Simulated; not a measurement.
# Competing defect configurations in cubic perovskite SrZrO3, charge 0

Calculated with an electronic-structure code (density functional theory, PAW, plane waves); no spin–orbit coupling unless a column names it. Supercell Sr7Zr8O23, charge 0, a = 8.260 Å, b = 8.260 Å, c = 8.260 Å, α = 90.00°, β = 90.00°, γ = 90.00°, the single k point (¼, ¼, ¼) without its symmetry partners. All starts hold the same atoms, so total energies compare directly. Each was relaxed with PBEsol in a fixed cell; other functionals are single points on PBEsol atoms.

Starts (places in fractions of the cell):
- start 1: a Sr vacancy and an O vacancy, 2.92 Å apart on the ideal sites at (0.500, 0.500, 0.500; 0.250, 0.250, 0.500)
- start 2: a Sr vacancy and an O vacancy, 5.06 Å apart on the ideal sites at (0.500, 0.500, 0.500; 0.250, 0.250, 0.000)

Q: Which start is likely to end lowest, and by about how much?

A: PBEsol: start 1, by 0.05 eV over the next; r²SCAN: start 1, by 0.06 eV over the next.

| start | PBEsol energy above the lowest (eV) | r²SCAN energy above the lowest (eV) | moment (μB; PBEsol, r²SCAN) | nearest atoms at the end (Å) |
| --- | --- | --- | --- | --- |
| start 1 | 0.00 | 0.00 | 0 (no spin) | O 2.97, O 2.97, O 2.99, O 2.99 |
| start 2 | 0.05 | 0.06 | 0 (no spin) | O 2.70, O 3.09, O 3.09, O 3.10 |

The functionals agree on the lowest. By r²SCAN the Boltzmann weight of the second against the lowest is about 0.5 at 1000 K, before site counts and vibrations.

Nearest atoms count from the first placed atom, else from the first vacant site. Each end is a point of small forces, not tested as a minimum, and a lower structure may exist that no start reached. The ideal cubic host may itself distort, and open points of one kind can be equal by symmetry.

Wall times with 38 atoms in the input: r2SCAN single point (2 runs), 3.3 to 3.5 s each; PBEsol relaxation (2 runs), 7.2 to 10 s each. They ran on one NVIDIA GB300 GPU, with 8 threads of Arm Neoverse V2. Launch command: `dft run in.yaml --threads 8 --pin off --max-ram 118750MiB --runs-dir r --events-out ev --progress --plain --backend cuda --devices 0,`. The times give a sense of scale, and aren't a controlled comparison. The machines were shared, so the times are rough. The program was a development build.
